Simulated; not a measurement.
## KH: rattling a relaxed structure

The cell was reached from a generator's guess, though it ends in a space group that the Crystallography Open Database lists for this formula.

All numbers below come from DFT PBE, scalar-relativistic, plane waves, PAW. Settings: cutoff 420 eV, Γ-centred mesh 8×8×8 on the computed 2-atom cell, Gaussian smearing of 0.02 eV; no spin polarisation.

The cell below (2 atoms, space group Fm-3m (No. 225) when read loosely, I4/mmm at 0.01 Å) is relaxed within its symmetry.

```xyz
2
Lattice="-2.0158 2.0158 2.8461 2.0158 -2.0158 2.8461 2.0158 2.0158 -2.8461" Properties=species:S:1:pos:R:3 pbc="T T T"
K     0.0000    0.0000    0.0000
H     0.0000    0.0000    2.8461
```

For the test a repeat of it with 4 atoms (edges 4.03, 4.03, 6.98 Å) was strained at random (σ = 1.5 % a component), the atoms were moved at random (σ = 0.05 Å), and all was relaxed again on a coarse 4×4×2 mesh (in the run’s order of axes) with 0.10 eV smearing, with no symmetry imposed.

**Question.** Is the structure stable against such a distortion?

**Answer.** It returns, within 1 meV/atom of the unmoved cell on that mesh and with the same symmetry when read at 0.1 Å. So it is stable against the distortions that fit this cell and that this random move excites. Modes that don't fit the cell aren't tested.

Wall time of the runs, where recorded: PBE single point (4 atoms), 0.39 s; PBE cell relaxation (2 runs, 2 to 4 atoms), 2.2 to 3.5 s each. They ran on one thread of AMD EPYC 9R45 (Zen 5). The times give a sense of scale, and aren't a controlled comparison. The hosts were shared, so the times are rough. The program was a development build.
